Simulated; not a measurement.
**Calculated electric field gradients for Ti4AlN3 at a changed volume**

The cell is an entry of the Crystallography Open Database (COD), relaxed with PBE at fixed cell and then changed (volume scaled by 1.04, ions relaxed).

```
Ti Al N
1.0
     3.03036    0.00000    0.00000
    -1.51518    2.62437    0.00000
     0.00000    0.00000   23.70388
Ti Al N
8 2 6
Cartesian
  0.0000 0.0000 3.6292
  0.0000 0.0000 15.4811
  0.0000 0.0000 8.2227
  0.0000 0.0000 20.0747
  0.0000 1.7496 1.2677
  1.5152 0.8748 13.1196
  0.0000 1.7496 10.5842
  1.5152 0.8748 22.4362
  0.0000 1.7496 5.9260
  1.5152 0.8748 17.7779
  0.0000 0.0000 0.0000
  0.0000 0.0000 11.8519
  1.5152 0.8748 2.4892
  0.0000 1.7496 14.3411
  1.5152 0.8748 9.3627
  0.0000 1.7496 21.2147
```

Sites (sets of like atoms) are named by element and the number of their first atom in this list.

Computed with an electronic-structure code: DFT, PBE, plane waves and PAW, scalar-relativistic, 420 eV cutoff, Γ-centred 14×14×2 k-points, Fermi–Dirac smearing 0.05 eV.

C_Q = eQV_zz/h, which is 24.18 MHz for Q = 1 b and V_zz = 10²¹ V/m²; η = (V_xx − V_yy)/V_zz.

49Ti: I = 7/2, Q = 247.0 mb; Al-27: I = 5/2, Q = 146.6 mb; 14N: I = 1, Q = 20.44 mb. Quadrupole moments are those of Pyykkö's year-2017 table.

| site | atoms (order as listed) | first shell | V_zz (10²¹ V/m²) | η | C_Q (MHz) |
| --- | --- | --- | --- | --- | --- |
| Ti1 | 1, 2, 3, 4 | 3 N at 2.09 Å | 1.38 | 0.00 | 8.24 |
| Ti5 | 5, 6, 7, 8 | 6 N at 2.13–2.16 Å | -0.41 | 0.00 | -2.47 |
| Al | 9, 10 | 6 Ti at 2.89 Å | -3.99 | 0.00 | -14.1 |
| N11 | 11, 12 | 6 Ti at 2.16 Å | -0.34 | 0.00 | -0.170 |
| N13 | 13, 14, 15, 16 | 6 Ti at 2.09–2.13 Å | 0.088 | 0.00 | 0.043 |

An axis of threefold or higher order runs through Ti1, Ti5, Al, N11 and N13, so V_zz lies along it and η is zero.

With no gap above 0.1 eV, as in a metal, the gradients converge slowly in k; expect changes of a tenth or more on a denser mesh. At this changed cell the PBE pressure is -6 GPa.

The relaxation (4 steps) took 38 s of wall time (2.4 min of CPU time) and 1.2 GiB at its peak, on 4 threads of Intel Xeon Platinum 8259CL CPU @ 2.50GHz (Skylake/Cascade Lake) (x86_64; 16 cores open to the job, memory cap 8.0 GiB, no GPU), a shared host with a load of 0.4 a core.
